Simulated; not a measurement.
Computed with DFT PBE, scalar-relativistic, plane waves, PAW. Each cell gets a short relaxation within its symmetry: 420 eV, a coarse mesh through Γ, smearing of 0.2 eV, at most 16 steps to 0.08 eV/Å and 0.8 GPa. No spin polarisation. Energies are free energies per atom, good to about 0.1 eV/atom between metallic cells, end volumes are rough, and groups of ends are read at 0.1 Å.

Two unrelaxed guesses for Sn₂GeTe₄:

A.

```
CELL_PARAMETERS angstrom
5.15329 0.00000 0.00000
-2.57664 4.46288 0.00000
0.00000 0.00000 11.08472
ATOMIC_POSITIONS crystal
Sn 0.00000 0.00000 0.21866
Sn 0.00000 0.00000 0.78134
Ge 0.00000 0.00000 0.50000
Te 0.50000 0.00000 0.50000
Te 0.00000 0.50000 0.50000
Te 0.50000 0.50000 0.50000
Te 0.00000 0.00000 0.00000
```

B.

```
CELL_PARAMETERS angstrom
3.87573 0.00000 0.00000
-1.93787 3.35648 0.00000
0.00000 0.00000 14.87390
ATOMIC_POSITIONS crystal
Sn 0.00000 0.00000 0.24697
Sn 0.00000 0.00000 0.75303
Ge 0.00000 0.00000 0.50000
Te 0.33333 0.66667 0.37049
Te 0.66667 0.33333 0.62951
Te 0.66667 0.33333 0.87145
Te 0.33333 0.66667 0.12855
```

Question: Does the order of the two change on relaxation?

Answer: As given, B is lower by 1.70 eV/atom. Relaxed, B is lower by 0.58 eV/atom, so the order holds. A goes from P6/mmm at 36.4 Å³/atom to P6/mmm at 53.9 Å³/atom and gains 1.41 eV/atom. B goes from P-3m1 at 27.6 Å³/atom to P-3m1 at 32.6 Å³/atom and gains 0.29 eV/atom. The closest pair in A goes from Sn–Te at 2.42 Å to Sn–Ge at 2.72 Å. The closest pair in B goes from Sn–Te at 2.85 Å to Ge–Te at 2.92 Å. At the end: counting Ge or Te atoms around Sn (for each partner element, those within 1.25 times its shortest distance or 1.15 times the sum of covalent radii, where it is the nearest in units of that sum or under 1.3; a plus sign parts groups by distance over the sum of covalent radii), A has Sn 2 and B has Sn 3+3.

No dispersion correction is applied, so the spacing and binding between layers, chains or molecules are poorly described (P-3m1), and this can change margins and order among such cells. Spin–orbit coupling, which can matter for Te, is left out.

Run times: of two of the runs behind this (PBE cell relaxation; inputs of 7 atoms), the shorter needed 52 s of wall time and the longer 2.5 min, on one thread of Intel Xeon at 2.7 GHz. Launch command: `dft run input.yaml --threads 1 --pin off --max-ram 2560MiB --backend cpu --events-out ev --progress --plain --runs-dir out`. The hosts were shared, so the times are rough. The program was a development build.
